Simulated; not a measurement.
# What a trial cell of Zr3AlN4 relaxes into

The calculation used DFT PBE, scalar-relativistic, plane waves, PAW. Cutoff 420 eV, Gaussian smearing, Γ-centred meshes. Cell and atoms relax first on a coarse mesh, the cell is then made exact in the group found at 0.06 to 0.08 Å, and last on a converged mesh; the steps can't lower the symmetry of their start. No spin polarisation.

Recipe of this trial structure of Zr3AlN4: species swapped into a database cell of MnNi3O4 (Pmmm, No. 47), with Al on the Mn sites, Zr on the Ni sites and N on the O sites. Lengths were set from tabulated atomic sizes, so they are only a guess.

```yaml
crystal:
  lattice:
    - [3.36402, 0.00000, 0.00000]
    - [0.00000, 4.76051, 0.00000]
    - [0.00000, 0.00000, 6.70711]
  atoms:
    - { symbol: Zr, position: [0.50000, 0.50000, 0.25397] }
    - { symbol: Zr, position: [0.00000, 0.00000, 0.50000] }
    - { symbol: Zr, position: [0.50000, 0.50000, 0.74603] }
    - { symbol: Al, position: [0.00000, 0.00000, 0.00000] }
    - { symbol: N, position: [0.00000, 0.50000, 0.50000] }
    - { symbol: N, position: [0.50000, 0.00000, 0.73711] }
    - { symbol: N, position: [0.00000, 0.50000, 0.00000] }
    - { symbol: N, position: [0.50000, 0.00000, 0.26289] }
```

Energies over the elements count from the elements' standard structures at the same level (N₂ as a molecule), with no fitted energy shifts.

Task: Which structure results?

Result: The symmetry stays Pmmm (No. 47). The volume per atom shrinks by 15.1 %, from 13.4 to 11.4 Å³. The shortest distance goes from 2.31 Å (Zr–N) to 2.10 Å (Al–N). Conventional cell: a = 3.140 Å, b = 4.513 Å, c = 6.433 Å. Zr on a site of symmetry mm2 has 6 N at 2.24–2.27 Å, 8 Zr at 3.14–3.23 Å and 4 Al at 3.19 Å; around Zr on a site of symmetry mmm lie 2 N at 2.26 Å, 4 N at 2.40 Å, 10 Zr at 3.14–3.18 Å and 2 Al at 3.22 Å; Al has 4 N at 2.10 Å, 2 N at 2.26 Å, 2 Al at 3.14 Å and 10 Zr at 3.19–3.22 Å; around N on a site of symmetry mmm lie 6 Zr at 2.24–2.26 Å; N on a site of symmetry mm2 has 2 Al at 2.10 Å, 2 Zr at 2.27 Å and 2 Zr at 2.40 Å; 1 more site not described.

```cif
data_structure
_symmetry_space_group_name_H-M 'P 1'
_symmetry_Int_Tables_number 1
_cell_length_a 3.1402
_cell_length_b 4.5127
_cell_length_c 6.4333
_cell_angle_alpha 90.000
_cell_angle_beta 90.000
_cell_angle_gamma 90.000
_cell_volume 91.16
loop_
_atom_site_label
_atom_site_type_symbol
_atom_site_fract_x
_atom_site_fract_y
_atom_site_fract_z
_atom_site_occupancy
Zr1 Zr 0.50000 0.50000 0.25129 1
Zr2 Zr 0.00000 0.00000 0.50000 1
Zr3 Zr 0.50000 0.50000 0.74871 1
Al1 Al 0.00000 0.00000 0.00000 1
N1 N 0.00000 0.50000 0.50000 1
N2 N 0.50000 0.00000 0.78285 1
N3 N 0.00000 0.50000 0.00000 1
N4 N 0.50000 0.00000 0.21715 1
```

Task: How does it come out in energy, and is it a metal?

Result: The formation energy is −1.45 eV/atom. The gap on the 10×8×6 mesh of the 8-atom cell is 0 eV (a metal).

The last run used Gaussian smearing of 0.10 eV. A later test with randomly moved atoms came back to the same energy, though modes that don't fit the test's cell weren't probed. Another cell of the same search, in R-3m, lies 18 meV/atom lower, so this cell isn't the stable form at this level.

Wall-clock times with 8 atoms in the input, where recorded: PBE single point, 14 s; PBE cell relaxation (3 runs), 12 to 70 s each. They ran on one thread of Intel Xeon 6975P-C (Granite Rapids). Launch command: `dft run input.yaml --threads 1 --pin off --max-ram 2560MiB --backend cpu --events-out ev --progress --plain --runs-dir out`. Each time covers all that its run computed. The hosts were shared with other jobs. The program was a development build.
